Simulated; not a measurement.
Recipe of this trial structure of RbTl2N: random cell by space group and Wyckoff sites (P-3m1, No. 164). Its size is a rough estimate.

```
Rb Tl N
1.0
     4.89888    0.00000    0.00000
    -2.44944    4.24256    0.00000
     0.00000    0.00000    6.80405
Rb Tl N
1 2 1
Direct
  0.00000 0.00000 0.50000
  0.33333 0.66667 0.21747
  0.66667 0.33333 0.78253
  0.00000 0.00000 0.00000
```

Computed with an electronic-structure code, DFT PBE, scalar-relativistic, plane waves, PAW. Cutoff 420 eV, Gaussian smearing, Γ-centred meshes. Cell and atoms relax first on a coarse mesh, the cell is then made exact in the group found at 0.06 to 0.08 Å, and last on a converged mesh; the steps can't lower the symmetry of their start. No spin polarisation.

A guess keeps its type if space group and coordination stay and the shape of the cell changes little (axis ratios within about 15 %, angles within 6°); the volume may change.

**Question.** Does this structure survive the relaxation?

**Answer.** It doesn't keep its type. The symmetry stays P-3m1 (No. 164). The volume per atom shrinks by 23.0 %, from 35.4 to 27.2 Å³. The shortest distance goes from 3.19 Å (Tl–N) to 2.57 Å (Tl–N). The ratio c/a of the conventional cell changes by a factor of 1.64. Counting neighbours within 15 % of an atom's shortest distance, the start has N 8, Rb 8, Tl 6 and the end N 6, Rb 12, Tl 3. In detail, at the end Rb is surrounded by 6 Tl at 3.72 Å, 6 Rb at 3.81 Å and 2 N at 4.34 Å; around Tl lie 3 N at 2.57 Å, 3 Tl at 3.45 Å and 3 Rb at 3.72 Å; N is surrounded by 6 Tl at 2.57 Å, 6 N at 3.81 Å and 2 Rb at 4.34 Å.

```cif
data_structure
_symmetry_space_group_name_H-M 'P-3m1'
_symmetry_Int_Tables_number 164
_cell_length_a 3.8059
_cell_length_b 3.8059
_cell_length_c 8.6776
_cell_angle_alpha 90.000
_cell_angle_beta 90.000
_cell_angle_gamma 120.000
_cell_volume 108.86
loop_
_atom_site_label
_atom_site_type_symbol
_atom_site_symmetry_multiplicity
_atom_site_Wyckoff_symbol
_atom_site_fract_x
_atom_site_fract_y
_atom_site_fract_z
_atom_site_occupancy
Rb1 Rb 1 b 0.00000 0.00000 0.50000 1
Tl1 Tl 2 d 0.33333 0.66667 0.15341 1
N1 N 1 a 0.00000 0.00000 0.00000 1
```

Energies over the elements count from the elements' standard structures at the same level (N₂ as a molecule), with no fitted energy shifts.

**Question.** At what energy does it end?

**Answer.** +0.44 eV/atom. The separate elements lie lower, so it is unstable against them.

The last run used a 12×12×4 mesh (in the run's order of axes) for its 4-atom cell and Gaussian smearing of 0.10 eV. These runs have no spin–orbit coupling, which can matter for Tl. A structure relaxed within its symmetry needn't be a true minimum. Another cell of the same search, in Cmcm, lies 97 meV/atom lower, so this cell isn't the stable form at this level.

Cost: 3 of the runs behind this (PBE cell relaxation; inputs of 4 to 8 atoms) took 2.2 to 4.5 min of wall time each, on 1 to 4 threads of Intel Xeon at 2.5 GHz (Skylake/Cascade Lake). Launch command of the longest: `dft run input.yaml --threads 4 --pin off --max-ram 10240MiB --backend cpu --events-out ev --progress --plain --runs-dir out`. The hosts were shared with other jobs. The program was a development build.
